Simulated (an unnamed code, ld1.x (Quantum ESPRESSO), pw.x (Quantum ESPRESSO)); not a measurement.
Equation-of-state test of one ultrasoft potential (boron (B))

ld1.x (Quantum ESPRESSO) 7.5 input, shortened:

```
&input
   title='B', zed=5., rel=1, dft='PBESOL', iswitch=3,
   config='[He] 2s1.5 2p1.5'
 /
 &inputp
   pseudotype=3, tm=.true., lloc=-1, rcloc=2.60,
   nlcc=.true., new_core_ps=.true., rcore=1.20,
   which_augfun='PSQ', rmatch_augfun=1.30
 /
4
2S  1  0   1.50   0.00  1.30  1.60  0.0
2S  1  0   0.00   0.05  1.30  1.60  0.0
2P  2  1   1.50   0.00  2.25  2.80  0.0
2P  2  1   0.00   0.15  2.25  2.80  0.0
 &test
   configts(1)='2s1.5 2p1.5'
 /
```

Crystal test: diamond B in pw.x 7.5, no spin, 11³ k-points, Fermi–Dirac smearing 0.01 Ry, cutoffs 40/320 Ry. The lattice is a test structure that the element need not adopt, and mesh and smearing are coarse.

pw.x input:

```
&control
  calculation='scf', prefix='x', pseudo_dir='./', outdir='./tmp', tstress=.true., disk_io='low'
/
&system
  ibrav=0, nat=2, ntyp=1, ecutwfc=40, ecutrho=320, nbnd=10,
  occupations='smearing', smearing='fd', degauss=0.01
/
&electrons
  conv_thr=1e-09, mixing_beta=0.4, electron_maxstep=70
/
ATOMIC_SPECIES
B 1.0 B.UPF
CELL_PARAMETERS angstrom
  0.00000000 2.01620173 2.01620173
  2.01620173 0.00000000 2.01620173
  2.01620173 2.01620173 0.00000000
ATOMIC_POSITIONS crystal
B 0.0000 0.0000 0.0000
B 0.2500 0.2500 0.2500
K_POINTS automatic
11 11 11 0 0 0
```

```bash
pw.x < B.scf.in > B.scf.out
```

Q: How does the run end?

A: It converges; the pressure is 32.18 GPa against 0.07 GPa from all-electron LAPW. The largest radius (2.80 bohr) exceeds half the bond length (1.65 bohr), so the spheres overlap, which is one possible source of error among others. This is a poor potential for the solid. The atomic tests give no hint of an error of this size, and its cause was not traced. The log shows:

```
     lattice parameter (alat)  =       5.3883  a.u.
     unit-cell volume          =     110.6187 (a.u.)^3
     number of electrons       =         6.00
     number of Kohn-Sham states=           10
     kinetic-energy cutoff     =      40.0000  Ry
     charge density cutoff     =     320.0000  Ry
     scf convergence threshold =      1.0E-09
     Exchange-correlation= PBESOL
     number of k points=    56  Fermi-Dirac smearing, width (Ry)=  0.0100
     iteration #  1     ecut=    40.00 Ry     beta= 0.40
     total energy              =     -11.37775038 Ry
     estimated scf accuracy    <       0.03637882 Ry
     iteration #  2     ecut=    40.00 Ry     beta= 0.40
     total energy              =     -11.37447846 Ry
     estimated scf accuracy    <       0.00915994 Ry
     iteration #  3     ecut=    40.00 Ry     beta= 0.40
     total energy              =     -11.37521177 Ry
     estimated scf accuracy    <       0.00003641 Ry
     iteration #  4     ecut=    40.00 Ry     beta= 0.40
     total energy              =     -11.37521240 Ry
     estimated scf accuracy    <       0.00000114 Ry
     iteration #  5     ecut=    40.00 Ry     beta= 0.40
     total energy              =     -11.37521249 Ry
     estimated scf accuracy    <       0.00000001 Ry
     iteration #  6     ecut=    40.00 Ry     beta= 0.40
     total energy              =     -11.37521249 Ry
     estimated scf accuracy    <          1.3E-09 Ry
     iteration #  7     ecut=    40.00 Ry     beta= 0.40
     the Fermi energy is     6.9318 ev
!    total energy              =     -11.37521249 Ry
     estimated scf accuracy    <          3.3E-11 Ry
     smearing contrib. (-TS)   =      -0.00422254 Ry
     The total energy is F=E-TS. E is the sum of the following terms:
     one-electron contribution =       5.31359459 Ry
     hartree contribution      =       0.56678921 Ry
     xc contribution           =      -4.52688467 Ry
     ewald contribution        =     -12.72448907 Ry
     convergence has been achieved in   7 iterations
          total   stress  (Ry/bohr**3)                   (kbar)     P=      321.80
```

Run time: one of the runs behind this took 0.88 s (wall time) on one thread of Arm Neoverse V1. The host was shared with other jobs.
